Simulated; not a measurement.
rocksalt-structured PaO

Computed with an electronic-structure code (plane waves, PAW, 420 eV cutoff): PBE+U (U_eff = 3 eV on Pa 5f), scalar-relativistic, collinear spin, Γ-centred 10×10×10 mesh, 0.05 eV Gaussian smearing. The datasets are the program's generated set soft_2.

```
Pa O
1.0
     0.00000    2.51802    2.51802
     2.51802    0.00000    2.51802
     2.51802    2.51802    0.00000
Pa O
1 1
Direct
  0.50000 0.50000 0.50000
  0.00000 0.00000 0.00000
```

The start was a prototype's sites filled with these elements; the Crystallography Open Database holds the compound in this structure.

Magnetic state: ferromagnetic, site spin moments Pa 0.87 μB.

The electronic state has lower symmetry than the lattice and leaves a non-hydrostatic stress of up to 5.7 GPa in this cell.

Path: Γ–X–U | K–Γ–L–W–X, with Γ = (0.000, 0.000, 0.000), X = (0.500, 0.000, 0.500), U = (0.625, 0.250, 0.625), K = (0.375, 0.375, 0.750), L = (0.500, 0.500, 0.500), W = (0.500, 0.250, 0.750) in reciprocal vectors of the calculation's cell.

Question: Is it a metal or an insulator, and if it has a gap, where are the band edges on this path?

Answer: A metal: bands cross the Fermi level.

Bands as a text map, energy in eV from the Fermi level (dashes), each leg drawn with the same width, + spin up, o spin down, # both:
```
  5.57 |   # # ++++o  + +          o o    +o+       o+++
  5.14 |    o +    +o    o  #      + +     #       o+   
  4.71 |  oo +      +o   #        o       o+o           
  4.29 |  # +        +oo#+o +o    # o    o+ +o    o+    
  3.86 | o #         o#+# +o #   o  +oooo    +#ooo+     
  3.43 |o#o+        #+   #o#o#ooo#oooo####ooooo##+#o    
  3.00 |o##oooooooo#oooooo###o#o#ooo##oooo###++++#o##ooo
  2.57 |+#########++###+++oo###+####ooooooo###++ ###+###
  2.14 |++  ################+++++++#####################
  1.71 |  +########+### #####     o+##############+++###
  1.29 |  o#+#++++ oo#+##oo##o   o+#o#oooo+++++++  oo+++
  0.86 | o#+#+    ++++o+#+#oo#   +#o+++###        #++   
  0.43 |o#+o          + +o++#+#oooo+  #++#o      #      
  0.00 |#+o+-------------#--+#####+--o----+##+++#-------
 -0.43 |+ +              +o  ##++o  o+     +#ooo        
 -0.86 |+#+            +# +o #+++#oo+        +++o       
 -1.29 |o+o+              ++#+#o# ++            +       
 -1.71 |+ + ++++++++  oo +     +    ++++++++     #  ++++
 -2.14 |   #        +#+ +                   ++++++#+    
 -2.57 |            o+ +                           o    
 -3.00 |    #      #+                              +o   
 -3.43 |     #ooo##                                 +#oo
 -3.86 |      +++                                     ++
 -4.29 |                                                
 -4.71 |       ######oo                          oo#####
 -5.14 |      ###o   ++###                   o##########
 -5.57 |oo####   ####     ##ooooo           #+       #  
 -6.00 |+#   #      ####    +##+##         #+      o#   
        Γ      X      UK       Γ       L       W       X
```

With a Hubbard U or exact exchange the result depends on the state in which the open shell ends, and a lower one can't be excluded. Spin–orbit coupling, which matters for such heavy elements, is left out. The order of the orbitals lowers the symmetry, along an axis that is one of several equivalent ones. Site moments are of spin, integrated over atomic spheres. A U this large suits insulating oxides and halides; in metallic or weakly ionic compounds it tends to overlocalise the f shell and to swell the cell, often by several per cent. Moments, order and f weight that it makes in a metal aren't predictions. The relaxed cell is 7 % larger in volume than the cell of this structure in the Crystallography Open Database (14.91 Å³/atom, 1975).

Run time: a run of the calculation behind this (2 atoms in its input, 2 SCF iterations) needed 25 s (wall time) on 2 threads (processor not recorded). The program was a development build.
